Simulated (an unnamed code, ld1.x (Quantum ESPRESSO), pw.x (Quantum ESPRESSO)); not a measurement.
**From atom to crystal: PAW potential for O**

| Item | Value |
| --- | --- |
| Element | O (Z = 8) |
| Generator | ld1.x (Quantum ESPRESSO) 7.5 |
| Type | PAW |
| Functional | PBEsol |
| Relativity | scalar-relativistic |
| Frozen core | [He] |
| Valence charge | 6 |
| Reference configuration | 2s1 2p5 |
| Partial waves | 2s (bound): rcut 0.75, rcutus 0.95 bohr; 2s channel at 0.2 Ry: rcut 0.75, rcutus 0.95 bohr; 2p (bound): rcut 1.35, rcutus 1.85 bohr; 2p channel at 0.2 Ry: rcut 1.35, rcutus 1.85 bohr; 3d channel at 0.1 Ry: rcut 1.80, rcutus 2.05 bohr |
| Local potential | all-electron potential smoothed inside 1.70 bohr (lloc = -2) |
| Core correction | none |
| Augmentation charge | PSQ, inside the norm-conserving radii |

Atomic tests: cutoffs needed: 21 Ry and 35 Ry (the cutoffs (Ry, on a coarse ladder) from which the occupation-weighted sum of valence levels, in a spherical-Bessel basis at the reference potential, stays within 10 and 1 mRy of its value at 400 Ry); ghost test: no extra level below or beside the all-electron valence levels (s, p, d, f tested) (spherical-Bessel basis up to 400 Ry, 20 bohr box); largest excitation error: +88 meV (all-electron minus pseudo) for 2s2 2p0, out of 7 test configurations.

Crystal test: fcc O in pw.x 7.5, no spin, 18³ k-points, Fermi–Dirac smearing 0.01 Ry, cutoffs 45/660 Ry. The reference is all-electron LAPW (unnamed code) with the same functional, mesh and smearing; V0 and B0 come from Birch–Murnaghan fits to the pressures at five volumes. Errors are pseudo minus all-electron; Δ is the rms difference of the E(V) curves that follow from these fits, minima aligned, over ±6 % about the mean V0. Mesh and smearing are coarse, so the numbers serve the comparison and aren't converged zero-temperature values; the lattice is a test structure that the element need not adopt. Spin polarisation is left out.

```json
{"V (Å³/atom)": "7.148", "P all-electron (GPa)": "10.00", "P pseudo (GPa)": "10.70"}
{"V (Å³/atom)": "7.336", "P all-electron (GPa)": "4.75", "P pseudo (GPa)": "5.38"}
{"V (Å³/atom)": "7.524", "P all-electron (GPa)": "0.20", "P pseudo (GPa)": "0.77"}
{"V (Å³/atom)": "7.712", "P all-electron (GPa)": "-3.74", "P pseudo (GPa)": "-3.24"}
{"V (Å³/atom)": "7.900", "P all-electron (GPa)": "-7.15", "P pseudo (GPa)": "-6.70"}
```

All-electron: a0 = 3.112 Å (V0 = 7.53 Å³/atom), B0 = 168.2 GPa.

Pseudopotential: mean pressure error (GPa): +0.57; a0 (Å): 3.115; a0 error (%): +0.11; B0 error (%): -0.1; Δ (meV/atom): 0.9.

At the middle volume, how do free energy and pressure move when the wave cutoff is lowered (ecutrho held at 660 Ry)?

```json
{"cutoff (Ry)": "20", "shift of F (meV/atom)": "+118.0", "shift of P (GPa)": "-11.07"}
{"cutoff (Ry)": "27", "shift of F (meV/atom)": "+28.6", "shift of P (GPa)": "-0.14"}
{"cutoff (Ry)": "36", "shift of F (meV/atom)": "+3.9", "shift of P (GPa)": "-0.48"}
```

The run at the middle volume (195 k-points, 6 iterations) took about 8.1 s on one core of a shared host (Neoverse-V1, 32 threads, 247 GiB, load 14).
